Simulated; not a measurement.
# TlCl (CsCl type): from bands to localised orbitals, part 2 of 2

Aim: build maximally localised Wannier functions for TlCl (CsCl type) from several sets of trial orbitals, and check spreads and centres, and how well the models interpolate the bands. Plan: PBE, anion s p, 4×4×4; PBE, anion s p, 6×6×6; PBE, anion p, 4×4×4; r2SCAN, anion s p, 4×4×4; r2SCAN, anion p, 4×4×4; HSE06, anion s p, 4×4×4 (level, trial orbitals, Wannier mesh).

Plane waves, PAW; no spin-orbit coupling unless a run is so named.

## Step 5: r2SCAN, anion s p, 4×4×4

Input file input.yaml:

```yaml
crystal:
  lattice:
    - [3.8388256296, 0.0, 0.0]
    - [0.0, 3.8388256296, 0.0]
    - [0.0, 0.0, 3.8388256296]
  atoms:
    - { symbol: Tl, position: [0.0, 0.0, 0.0] }
    - { symbol: Cl, position: [0.5, 0.5, 0.5] }
kpoints:
  mp_grid: { grid: [6, 6, 6] }
  band_path:
    path:
      - [[0.0, 0.0, 0.0], [2.499002357458e-51, 0.5, -7.34126663987e-70], [0.5, 0.5, -3.384026536494e-51], [0.0, 0.0, 0.0], [0.5, 0.5, 0.5], [2.499002357458e-51, 0.5, -7.34126663987e-70]]
      - [[0.5, 0.5, 0.5], [0.5, 0.5, -3.384026536494e-51]]
    npoints: 10
hamiltonian:
  xc: r2scan
scf:
  occupations: { method: fixed }
  n_extra_bands: 6
output:
  forces: false
  stress: false
  eigenvalues: true
  wannier:
    kmesh: [4, 4, 4]
    projections: [{ species: Cl, l: s, shell: 3 }, { species: Cl, l: p, shell: 3 }]
    minimise: true
    write_hr: true
    conv_tol: 1.0e-08
    max_iter: 3000
```

Command:

```console
$ dft run input.yaml --threads 4 --pin off --max-ram 3686MiB --backend cpu --events-out ev --progress --plain --runs-dir out
```

Standard output, cut to the lines that bear on the results:

```text
Warning: RAYON_NUM_THREADS=4 ignored (pool sized by the plan → 4); use --threads N
scf.n_extra_bands = 6 over 10 filled bands (N_el = 20.0): the run solves 16 bands
[...]
Pseudopotentials: kind: paw
Pseudopotential: Tl, paw, valence charge 13, recommended cutoff 500 eV (meta_gga), Tl.paw
Pseudopotential: Cl, paw, valence charge 7, recommended cutoff 500 eV (meta_gga), Cl.paw
Functional definition: r2SCAN
[...]
Crystal: 2 atoms, lattice volume = 56.571 Å³
Basis set: ecut = 500 eV, 1365 PW (Γ), exchange–correlation on 120×120×120 points (64 copies of the dense FFT grid, shifted against one another)
Bands: 16, of which v1, the nominal top of the filled ones, is band 10 counted from 1 (9 counted from 0)
Symmetry: 48 space group operations
Space group: Pm-3m (ITA 221), of the structure as read, at distance tolerance 3.8e-5 Å
k-points: 20 of 216
[...]
SCF iter   6: F=-12544.455193 eV  HF=-12544.455193 eV  |F-HF|=3.30e-9  |Δ(HF+E_count)|=   2.71e-7  Δρ=3.24e-6  dr2=7.39e-9  dr2_τ=8.26e-10  ethr=5.00e-10  ⟨swp⟩=8.7  Hψ=1540  notcnv=0
[...]
NSCF: frozen V_eff on 62 k-points
NSCF: frozen V_eff on 13 k-points
the Wannier pass solved 13 of the 64 points of its mesh, and has the states at the others by symmetry: states obtained by the crystal's operations at points that were solved too leave a residual of 3.86e-13 eV (read by the count's bands and the next), within 4.17e-6 eV
SCF converged after 6 iterations
Free energy (F): -12544.455193 eV
[...]
E sigma→0 (E₀):  -12544.455193 eV
Fermi energy:    4.869096 eV
[...]
--- Band table (eV; the first three rows and the last of 20) ---
  k-point 0: bands = ["-9.5229", "-5.4419", "-5.4419", "-5.1940", "-5.1940", "-5.1940", "0.3771", "3.2703", "3.2703", "3.2703", "13.1836", "13.1836", "13.1981", "13.1981", "13.1981", "18.1345"]
[...]
Wannier search: line search 1 of at most 3000: gauge-dependent spread (as the search counts it) 1.4629585 Å², largest recent change 5.0e-3 Å² and fall left 6.4e-7 Å² against conv_tol 1.0e-8 Å², 0 stops escaped
```

Run time: 2 s. Hardware: 4 threads of Arm Neoverse V1, shared host; peak memory 0.39 GiB.

wannier.win names the bands that the functions span: 1, combinations of 7-10 (counted from 1; 10 are filled). Combinations are drawn from entangled bands, so such a model needn't follow any one band.

The head of wannier.spreads.toml:

```toml
omega_i_ang2 = 4.625416750908059
omega_d_ang2 = 0.0003044771849510032
omega_od_ang2 = 0.7746209374461183
omega_total_ang2 = 5.400342165539128
least_projectability = 0.9082600881795657
b_vectors_match_mmn = true
n_iter = 70
converged = true
rejected_fitted_steps = 0
```

The functions (centres in Å, on-site energies from the top of the filled bands):

```tsv
n	x	y	z	spread (Å²)	on-site (eV)	nearest atoms	distance (Å)
1	1.661	1.661	1.661	1.338	-5.168	Cl2	0.45
2	1.838	1.838	2.349	1.354	-4.971	Cl2	0.45
3	2.349	1.838	1.838	1.354	-4.971	Cl2	0.45
4	1.838	2.349	1.838	1.354	-4.971	Cl2	0.45
```

Along the path each interpolated band stays within 0.01, 2.09, 0.64, 0.68 eV of the nearest computed level, from the lowest band up.

Misses of an eV or more mean that the model does not follow those bands.

## Step 6: r2SCAN, anion p, 4×4×4

Edit input.yaml of step 5 so:

```diff
@@ -26,3 +26,3 @@
     kmesh: [4, 4, 4]
-    projections: [{ species: Cl, l: s, shell: 3 }, { species: Cl, l: p, shell: 3 }]
+    projections: [{ species: Cl, l: p, shell: 3 }]
     minimise: true
```

Command:

```console
$ dft run input.yaml --threads 4 --pin off --max-ram 3686MiB --backend cpu --events-out ev --progress --plain --runs-dir out
```

Standard output, cut to the lines that bear on the results:

```text
Warning: RAYON_NUM_THREADS=4 ignored (pool sized by the plan → 4); use --threads N
scf.n_extra_bands = 6 over 10 filled bands (N_el = 20.0): the run solves 16 bands
[...]
[... 4 set-up lines as earlier in the session ...]
[...]
Crystal: 2 atoms, lattice volume = 56.571 Å³
Basis set: ecut = 500 eV, 1365 PW (Γ), exchange–correlation on 120×120×120 points (64 copies of the dense FFT grid, shifted against one another)
Bands: 16, of which v1, the nominal top of the filled ones, is band 10 counted from 1 (9 counted from 0)
[... 2 set-up lines as earlier in the session ...]
k-points: 20 of 216
[...]
NSCF: frozen V_eff on 62 k-points
NSCF: frozen V_eff on 13 k-points
the Wannier pass solved 13 of the 64 points of its mesh, and has the states at the others by symmetry: states obtained by the crystal's operations at points that were solved too leave a residual of 3.86e-13 eV (read by the count's bands and the next), within 4.17e-6 eV
SCF converged after 6 iterations
Free energy (F): -12544.455193 eV
[...]
E sigma→0 (E₀):  -12544.455193 eV
Fermi energy:    4.869096 eV
[...]
--- Band table (eV; the first three rows and the last of 20) ---
  k-point 0: bands = ["-9.5229", "-5.4419", "-5.4419", "-5.1940", "-5.1940", "-5.1940", "0.3771", "3.2703", "3.2703", "3.2703", "13.1836", "13.1836", "13.1981", "13.1981", "13.1981", "18.1345"]
[...]
Wannier search: line search 1 of at most 3000: gauge-dependent spread (as the search counts it) 0.0252006 Å², largest recent change 1.7e-17 Å² and fall left 6.5e-23 Å² against conv_tol 1.0e-8 Å², 0 stops escaped
```

Wall time 2 s (4 threads of Arm Neoverse V1, shared host); peak memory 0.39 GiB.

wannier.win names the bands that the functions span: combinations of 7-10 (counted from 1; 10 are filled). Combinations are drawn from entangled bands, so such a model needn't follow any one band.

The head of wannier.spreads.toml:

```toml
omega_i_ang2 = 5.222865963395304
omega_d_ang2 = 0.000000000000000000001923477579740127
omega_od_ang2 = 0.02520064458735487
omega_total_ang2 = 5.248066607982659
least_projectability = 0.907691607257125
b_vectors_match_mmn = true
n_iter = 5
converged = true
rejected_fitted_steps = 0
```

The functions (centres in Å, on-site energies from the top of the filled bands):

```tsv
n	x	y	z	spread (Å²)	on-site (eV)	nearest atoms	distance (Å)
1	1.919	1.919	1.919	1.749	-1.987	Cl2	0.00
2	1.919	1.919	1.919	1.749	-1.987	Cl2	0.00
3	1.919	1.919	1.919	1.749	-1.987	Cl2	0.00
```

Along the path each interpolated band stays within 2.10, 0.59, 0.65 eV of the nearest computed level, from the lowest band up.

Misses of an eV or more mean that the model does not follow those bands.

## Step 7: HSE06, anion s p, 4×4×4

Input file input.yaml:

```yaml
crystal:
  lattice:
    - [3.8388256296, 0.0, 0.0]
    - [0.0, 3.8388256296, 0.0]
    - [0.0, 0.0, 3.8388256296]
  atoms:
    - { symbol: Tl, position: [0.0, 0.0, 0.0] }
    - { symbol: Cl, position: [0.5, 0.5, 0.5] }
kpoints:
  mp_grid: { grid: [4, 4, 4] }
  band_path:
    path:
      - [0.0, 0.0, 0.0]
      - [0.0, 0.5, 0.0]
      - [0.5, 0.5, 0.0]
      - [0.5, 0.5, 0.5]
      - [0.0, 0.0, 0.5]
    npoints: 1
hamiltonian:
  xc: hse06
scf:
  occupations: { method: fixed }
  n_extra_bands: 6
output:
  forces: false
  stress: false
  eigenvalues: true
  wannier:
    kmesh: [4, 4, 4]
    projections: [{ species: Cl, l: s, shell: 3 }, { species: Cl, l: p, shell: 3 }]
    minimise: true
    write_hr: true
    conv_tol: 1.0e-08
    max_iter: 3000
```

Command:

```console
$ dft run input.yaml --threads 4 --pin off --max-ram 3686MiB --backend cpu --events-out ev --progress --plain --runs-dir out
```

Standard output, cut to the lines that bear on the results:

```text
Warning: RAYON_NUM_THREADS=4 ignored (pool sized by the plan → 4); use --threads N
scf.n_extra_bands = 6 over 10 filled bands (N_el = 20.0): the run solves 16 bands
[...]
[... 3 set-up lines as earlier in the session ...]
Functional definition: HSE06
[...]
davidson cushion auto → on  (no smearing: the cushion is to keep the highest requested band from converging to the state above it; pin scf.eigensolver.cushion to override)
Crystal: 2 atoms, lattice volume = 56.571 Å³
Basis set: ecut = 420 eV, 1141 PW (Γ)
Bands: 16, of which v1, the nominal top of the filled ones, is band 10 counted from 1 (9 counted from 0)
[... 2 set-up lines as earlier in the session ...]
k-points: 10 of 64
[...]
hybrid SCF converged: 2 outer / 7 inner (+2 warm-up), last move |dexx| = 2.14e-7 eV, tail = 1.58e-7 eV
Stability not checked: this state was not tested for a lower state beside it, because the functional holds exact exchange (a hybrid, or Hartree-Fock), whose exchange loop this test does not read (fock_operator; see scf.lower_state_search)
Free energy (F): -12529.750208 eV
Frozen-core exchange: fock
[...]
E sigma→0 (E₀):  -12529.750208 eV
Fermi energy:    4.614044 eV
[...]
--- Band table (eV; the first three rows and the last of 10) ---
  k-point 0: bands = ["-10.6847", "-6.6390", "-6.6390", "-6.4057", "-6.4057", "-6.4057", "-0.0832", "2.7356", "2.7356", "2.7356", "13.3550", "13.3550", "13.5747", "13.5747", "13.5747", "18.3649"]
[...]
Wannier search: line search 1 of at most 3000: gauge-dependent spread (as the search counts it) 1.4714128 Å², largest recent change 5.2e-3 Å² and fall left 6.5e-7 Å² against conv_tol 1.0e-8 Å², 0 stops escaped
```

Run time: 24 s. Hardware: 4 threads of Arm Neoverse V1, shared host; peak memory 0.81 GiB.

wannier.win names the bands that the functions span: 1, combinations of 7-10 (counted from 1; 10 are filled). Combinations are drawn from entangled bands, so such a model needn't follow any one band.

The head of wannier.spreads.toml:

```toml
omega_i_ang2 = 4.488920172541924
omega_d_ang2 = 0.00038301190684558544
omega_od_ang2 = 0.7758267171842577
omega_total_ang2 = 5.265129901633028
least_projectability = 0.9294734009900552
b_vectors_match_mmn = true
n_iter = 67
converged = true
rejected_fitted_steps = 0
```

The functions (centres in Å, on-site energies from the top of the filled bands):

```tsv
n	x	y	z	spread (Å²)	on-site (eV)	nearest atoms	distance (Å)
1	1.659	1.659	1.660	1.304	-5.685	Cl2	0.45
2	1.838	1.838	2.351	1.320	-5.471	Cl2	0.45
3	2.351	1.838	1.838	1.320	-5.471	Cl2	0.45
4	1.838	2.351	1.838	1.320	-5.471	Cl2	0.45
```

## Step 8: Comparison

```tsv
run	functions	total spread (Å²)	invariant part (Å²)	mean spread (Å²)	largest miss of a band (eV)	time
PBE, anion s p, 4×4×4	4	5.655	4.883	1.414	2.12	1.1 s
PBE, anion s p, 6×6×6	4	6.314	5.536	1.579	2.12	1.4 s
PBE, anion p, 4×4×4	3	5.488	5.456	1.829	2.12	1.1 s
r2SCAN, anion s p, 4×4×4	4	5.400	4.625	1.350	2.09	2 s
r2SCAN, anion p, 4×4×4	3	5.248	5.223	1.749	2.10	2 s
HSE06, anion s p, 4×4×4	4	5.265	4.489	1.316	not checked	24 s
```

## Step 9: Results

The summary covers parts 1 to 2.

```
                              quantity                         value
   total spread, PBE, anion s p, 4×4×4      5.66 Å² over 4 functions
   total spread, PBE, anion s p, 6×6×6      6.31 Å² over 4 functions
     total spread, PBE, anion p, 4×4×4      5.49 Å² over 3 functions
total spread, r2SCAN, anion s p, 4×4×4      5.40 Å² over 4 functions
  total spread, r2SCAN, anion p, 4×4×4      5.25 Å² over 3 functions
 total spread, HSE06, anion s p, 4×4×4      5.27 Å² over 4 functions
              centres of the first set  0.45 Å from the nearest atom
```

With PBE, anion s p, 4×4×4 the 4 functions move off the atoms, with a mean spread of 1.41 Å²; 86 % of the total is gauge invariant. The total spread goes from 5.66 Å² on 4×4×4 to 6.31 Å² on 6×6×6: finite differences in k understate it on coarse meshes, while the largest miss of a band stays at 2.12 eV. On one set and mesh the functional gives 5.66 (PBE), 5.40 (r2SCAN), 5.27 (HSE06) Å².
